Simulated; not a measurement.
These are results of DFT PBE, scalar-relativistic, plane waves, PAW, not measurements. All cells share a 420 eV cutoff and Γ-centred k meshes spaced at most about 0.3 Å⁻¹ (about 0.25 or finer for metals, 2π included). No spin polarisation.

All energies are static (0 K, no zero-point motion).

Question: Which of these relaxed structures of SiTe₅ is the lowest in energy?
A. Space group P-62m (No. 189), hexagonal, a = 7.107 Å, c = 4.029 Å. Si is surrounded by 6 Te at 2.88 Å; Te on a site of symmetry -6 is surrounded by 6 Te at 3.24 Å; Te on a site of symmetry m2m is surrounded by 2 Si at 2.88 Å, 4 Te at 3.24 Å and 2 Te at 3.56 Å.
B. Space group F-43m (No. 216), cubic, a = 8.899 Å. Around Si lie 16 Te at 3.69–3.85 Å (long against covalent radii, as for large ions); Te on a site of symmetry 3m is surrounded by 6 Te at 3.14–3.16 Å, 3 Te at 3.69 Å and 3 Si at 3.69 Å; around Te on a site of symmetry -43m lie 12 Te at 3.69 Å and 4 Si at 3.85 Å.
C. Space group P6/mmm (No. 191), hexagonal, a = 6.162 Å, c = 5.743 Å. Si has 6 Te at 3.56 Å (long against covalent radii, as for large ions); around Te on a site of symmetry -6m2 lie 9 Te at 3.38–3.56 Å and 3 Si at 3.56 Å; Te on a site of symmetry mmm is surrounded by 4 Te at 3.08 Å and 4 Te at 3.38 Å.

Answer: A. The next of these, C, lies 0.48 eV/atom higher. Forms: A P-62m; C CaCu5 type, P6/mmm; B F-43m. Counting Te atoms around Si (those within 1.25 times the shortest such distance or 1.15 times the sum of covalent radii, 1.27 where that leaves under three; a plus sign parts nearer from farther groups; the shortest distance is added where it exceeds 1.18 times the sum of covalent radii): A has Si 6; C has Si 6+12 from 3.6 Å; B has Si 16 from 3.7 Å. All come from invented guesses. The lowest form computed isn't among them: it has space group P-6m2 (No. 187), 28.6 Å³/atom and lies 36 meV/atom below the best shown. Even the lowest of the cells shown lies +0.28 eV/atom against the elements.

For metals, differences of a few meV/atom aren't resolved. Spin–orbit coupling, which can matter for Te, is left out. Cells relaxed within their symmetry can be saddle points. Some types were kept out of the candidates beforehand, so the set may lack a known form.
